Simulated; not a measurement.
input.yaml

```yaml
crystal:
  lattice:
    - [2.9483404151, 0.0, 0.0]
    - [-1.4741702076, 2.5533376985, 0.0]
    - [0.0, 0.0, 9.6277641037]
  atoms:
    - { symbol: Ga, position: [0.0, 0.0, 0.0] }
    - { symbol: Ga, position: [0.0, 0.0, 0.5] }
    - { symbol: Ga, position: [0.3333333333, 0.6666666667, 0.25] }
    - { symbol: Ga, position: [0.6666666667, 0.3333333333, 0.75] }
hamiltonian:
  xc: rpbe
  pseudopotentials:
    kind: paw
    paw:
      Ga: "pseudopotentials/Ga.paw"
basis:
  ecutwfc: 420
  fft_grid_basis: typed
kpoints:
  mp_grid: { grid: [13, 13, 4], shift: [0, 0, 0] }
magnetization:
  spin_polarized: false
scf:
  occupations: { method: fermi_dirac, width: 0.1 }
  lower_state_search: "off"
output:
  stress: true
```

Terminal output

```
Engine: dft, x86_64-unknown-linux-gnu
Pseudopotentials: kind: paw
Pseudopotential: Ga, paw, valence charge 13, recommended cutoff 420 eV (normal) 
Functional definition: RPBE
  parameter kappa = 0.804
  parameter beta = 0.06672455060314922
  exchange = rpbe_x(kappa = kappa, mu = beta*pi^2/3)
  correlation = pbe_c(beta = beta)
Crystal: 4 atoms, lattice volume = 72.479 Å³
Basis set: ecut = 420 eV, 1389 PW (Γ)
Bands: 30, of which v1, the nominal top of the filled ones, is band 26 counted from 1 (25 counted from 0)
Symmetry: 24 space group operations
Space group: P63/mmc (ITA 194), of the structure as read, at distance tolerance 4.2e-5 Å
k-points: 63 of 676
Non-local potential: Ga, projectors of the file, l = 0: 2, l = 1: 2, l = 2: 3, l = 3: 1
PAW form: soft (Blöchl's): semilocal exchange-correlation on the pseudo side does not see the compensation charge
PAW frozen core: Ga, regenerated for the run's functional, and the local potential with it (the file was generated under x = pbe(κ = 0.804, μ = 0.2195149727645171), c = pbe(β = 0.06672455060314922))
PAW one-centre angular grid: Ga, 590 points (default); XC on 64 Gauss nodes
Initial density: superposition of atomic densities (neutral atoms: chi_scale 0, normalization atom), corrected by the library's trained network
Initial wavefunctions: pseudopotential atomic-orbital guess
Functional: x = rpbe, c = pbe(β = 0.06672455060314922)
SCF iter   1: F=—  HF=-15154.270252 eV  |F-HF|=—  |Δ(HF+E_count)|=         —  Δρ=5.06e-3  dr2=6.26e-3  ethr=1.77e-3  ⟨swp⟩=5.9  Hψ=15712  notcnv=0  defer=14
automatic band count: the SCF goes on with 34 bands, as 30 were too few: the levels above may hold too much charge
SCF iter   2: F=—  HF=-15154.267543 eV  |F-HF|=—  |Δ(HF+E_count)|=   2.71e-3  Δρ=1.65e-3  dr2=1.40e-3  ethr=1.20e-5  ⟨swp⟩=2.0  Hψ=3925  notcnv=0  defer=20
SCF iter   3: F=—  HF=-15154.267248 eV  |F-HF|=—  |Δ(HF+E_count)|=   2.95e-4  Δρ=1.32e-3  dr2=6.89e-4  ethr=2.69e-6  ⟨swp⟩=2.0  Hψ=3325  notcnv=0  defer=20
SCF iter   4: F=—  HF=-15154.267264 eV  |F-HF|=—  |Δ(HF+E_count)|=   1.53e-5  Δρ=6.35e-4  dr2=1.60e-4  ethr=1.32e-6  ⟨swp⟩=1.0  Hψ=2065  notcnv=0  defer=20
SCF iter   5: F=—  HF=-15154.267270 eV  |F-HF|=—  |Δ(HF+E_count)|=   6.14e-6  Δρ=1.54e-4  dr2=8.89e-6  ethr=3.09e-7  ⟨swp⟩=1.2  Hψ=2105  notcnv=0  defer=20
SCF iter   6: F=—  HF=-15154.267269 eV  |F-HF|=—  |Δ(HF+E_count)|=   7.64e-7  Δρ=2.04e-5  dr2=1.55e-7  ethr=1.71e-8  ⟨swp⟩=2.0  Hψ=2447  notcnv=0  defer=20
SCF iter   7: F=-15154.267269 eV  HF=-15154.267269 eV  |F-HF|=5.29e-8  |Δ(HF+E_count)|=   3.31e-8  Δρ=6.80e-6  dr2=2.18e-8  ethr=1.92e-10  ⟨swp⟩=4.6  Hψ=7955  notcnv=0
SCF 1 converged in 7 iterations: F = -15154.267269 eV  dr2 = 2.18e-8
SCF converged after 7 iterations
Free energy (F): -15154.267269 eV
Harris-Foulkes:  -15154.267269 eV  (|F-HF|=5.29e-8)
Internal energy: -15154.216162 eV  (E = F + TS)
E sigma→0 (E₀):  -15154.241715 eV
Entropy (-TS):   -0.051107 eV (-12.777 meV/atom)
Fermi energy:    10.436773 eV
--- Per-component energies (eV) ---
  E_band       = -106.825314
  E_kinetic    = 459.067029
  E_local      = -7010.355892  (includes V_loc(G=0)·N_el)
  E_nonlocal   = 1689.013014
  E_hartree    = 3303.775232
  E_xc         = -278.212930
  E_vxc        = -232.501940  (∫ρ·V_xc dr)
  E_paw        = -7965.010454  (= ΣΔE_a)
  E_vpaw       = -1619.591535  (= ΣTr[D̂ρ^β])
  E_aug_tail   = -0.000412  (compensation charges beyond the density's cutoff)
  E_ewald      = -5351.995470
  E_core_change = -0.496279  (= ΣΔE_core)
  E_smearing   = -0.051107  (= −TS)
  E_closure    = -0.000000  (closes the sum)
  Σ components = -15154.267269   (vs F -15154.267269, Δ=0.00e0)
--- Stress (GPa, compression-positive) ---
        4.387543       0.000000       0.000000
        0.000000       4.387543       0.000000
        0.000000       0.000000       4.515494
  P = ⅓ Tr σ = 4.4302 GPa (44.302 kbar)
```

The RPBE equation of state behind this (4 atoms in its input) needed 3.6 s (wall time) on 2 threads of Intel Xeon Platinum 8375C (Ice Lake). The host was shared, and the program was a development build.
